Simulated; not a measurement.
# Settings compared: Cs2PdF6

The command:

```bash
dft run input.yaml --threads 1 --pin off --max-ram 2560MiB --backend cpu --events-out ev --progress --plain --runs-dir out
```

Input:

```yaml
crystal:
  lattice:
    - [0.0, 4.280477, 4.280477]
    - [4.280477, 0.0, 4.280477]
    - [4.280477, 4.280477, 0.0]
  atoms:
    - { symbol: Pd, position: [0.0, 0.0, 0.0] }
    - { symbol: F, position: [0.79, 0.21, 0.21] }
    - { symbol: F, position: [0.21, 0.79, 0.21] }
    - { symbol: F, position: [0.21, 0.79, 0.79] }
    - { symbol: F, position: [0.79, 0.21, 0.79] }
    - { symbol: F, position: [0.21, 0.21, 0.79] }
    - { symbol: F, position: [0.79, 0.79, 0.21] }
    - { symbol: Cs, position: [0.25, 0.25, 0.25] }
    - { symbol: Cs, position: [0.75, 0.75, 0.75] }
  symmetry: { tolerance: 0.0003 }
kpoints:
  mp_grid: { grid: [4, 4, 4], shift: [0, 0, 0] }
magnetization:
  spin_polarized: false
scf:
  occupations: { method: gaussian, width: 0.2751 }
hamiltonian:
  pseudopotentials: { kind: paw }
  xc: pbe
basis:
  ecutwfc: 420
output:
  forces: true
  stress: true
  eigenvalues: true
  write_density: true
  write_potential: true
  elf: true
  volumetric_format: npy
```

Origin of the cell: a known structure type with other elements, at an estimated volume, so it need not be a known compound.

Output of this run (shortened):

```
SCF iter   1: F=—  HF=-23165.294529 eV  Δρ=1.29e-3  dr2=6.48e-4
SCF iter   2: F=—  HF=-23165.296443 eV  Δρ=7.47e-4  dr2=3.29e-4
SCF iter   3: F=—  HF=-23165.296847 eV  Δρ=4.34e-4  dr2=1.74e-4
SCF iter   4: F=—  HF=-23165.296849 eV  Δρ=1.11e-4  dr2=1.28e-5
SCF iter   5: F=—  HF=-23165.296933 eV  Δρ=4.68e-5  dr2=3.63e-6
SCF iter   6: F=—  HF=-23165.296932 eV  Δρ=2.88e-5  dr2=1.27e-6
SCF iter   7: F=—  HF=-23165.296932 eV  Δρ=1.44e-5  dr2=2.88e-7
SCF iter   8: F=-23165.296931 eV  HF=-23165.296931 eV  Δρ=4.69e-6  dr2=2.94e-8
SCF 1 converged in 8 iterations: F = -23165.296931 eV  dr2 = 2.94e-8
SCF converged after 8 iterations
Free energy (F): -23165.296931 eV
Harris-Foulkes:  -23165.296931 eV  (|F-HF|=2.70e-8)
Internal energy: -23165.296931 eV  (E = F + TS)
E sigma→0 (E₀):  -23165.296931 eV
Fermi energy:    6.179211 eV
--- Per-component energies (eV) ---
  E_band       = -667.853872
  E_kinetic    = 2049.838180
  E_local      = -9388.297700  (includes V_loc(G=0)·N_el)
  E_nonlocal   = 719.301255
  E_hartree    = 3899.518835
  E_xc         = -1001.149279
  E_vxc        = -1085.131465  (∫ρ·V_xc dr)
  E_paw        = -15084.817070  (= ΣΔE_a)
  E_vpaw       = -762.613142  (= ΣTr[D̂ρ^β])
  E_aug_tail   = 0.012574  (compensation charges beyond the density's cutoff)
  E_ewald      = -4359.703727
  E_smearing   = -0.000000  (= −TS)
  Σ components = -23165.296931   (vs F -23165.296931, Δ=0.00e0)
--- Forces (eV/Å), atoms counted from 1 ---
  atom   1  Pd    -0.000000     0.000000    -0.000000
  atom   2  F      3.967310     0.000000    -0.000000
  atom   3  F     -0.000000     3.967310    -0.000000
  atom   4  F     -3.967310    -0.000000     0.000000
  atom   5  F      0.000000    -3.967310     0.000000
  atom   6  F     -0.000000     0.000000     3.967310
  atom   7  F     -0.000000     0.000000    -3.967310
  atom   8  Cs    -0.000000     0.000000     0.000000
  atom   9  Cs    -0.000000    -0.000000    -0.000000
  max |Σ_I F_I| component: 3.55e-15 eV/Å
--- Stress (GPa, compression-positive) ---
       19.644588       0.000000       0.000000
       -0.000000      19.644588      -0.000000
       -0.000000       0.000000      19.644588
  P = ⅓ Tr σ = 19.6446 GPa (196.446 kbar)
```

The same input was run again with these changes:

1. `hamiltonian.dispersion` default → d3bjatm; `hamiltonian.hubbard` default → { sites: [{ species: Pd, l: d, u_eff: 6.0 }], double_counting: fll }; `magnetization` { spin_polarized: false } → { spin_polarized: true } (starts: flip); typed moments: none
2. `kpoints.mp_grid.shift` [0, 0, 0] → [0.5, 0.5, 0.5]
3. `kpoints.mp_grid.shift` [0, 0, 0] → [0.5, 0.5, 0.5]; `crystal.symmetry` { tolerance: 0.0003 } → { detect: false }; `basis.xc_grid` default → 1
4. `kpoints.mp_grid.grid` [4, 4, 4] → [4, 3, 5]; `scf.max_iter` default → 75

```tsv
run	end	SCF iterations	P (GPa)	max force component (eV/Å)	gap on mesh (eV)	moment (μB)	ΔE(σ→0) (meV/atom)
base	converged	8	19.64	3.967	3.17	–	0
1	converged	14	18.83	4.070	4.10	0.00	–
2	converged	8	19.65	3.967	3.23	–	-0.06
3	converged	8	19.65	3.967	3.23	–	-0.06
4	converged	8	19.65	3.967	3.20	–	-0.06
```

Energies are compared only where functional, datasets, charge and starting cell are the same.

Caveats of the base run: wide smearing.

Run 1: spin is on but no moment was typed.
Run 2: the k mesh keeps only part of the crystal's symmetry.
Run 4: the k mesh keeps only part of the crystal's symmetry.

The base run took 5.5 s on 1 thread of Arm Neoverse V1 (shared host), peak memory 0.42 GiB, from the program's own first density.
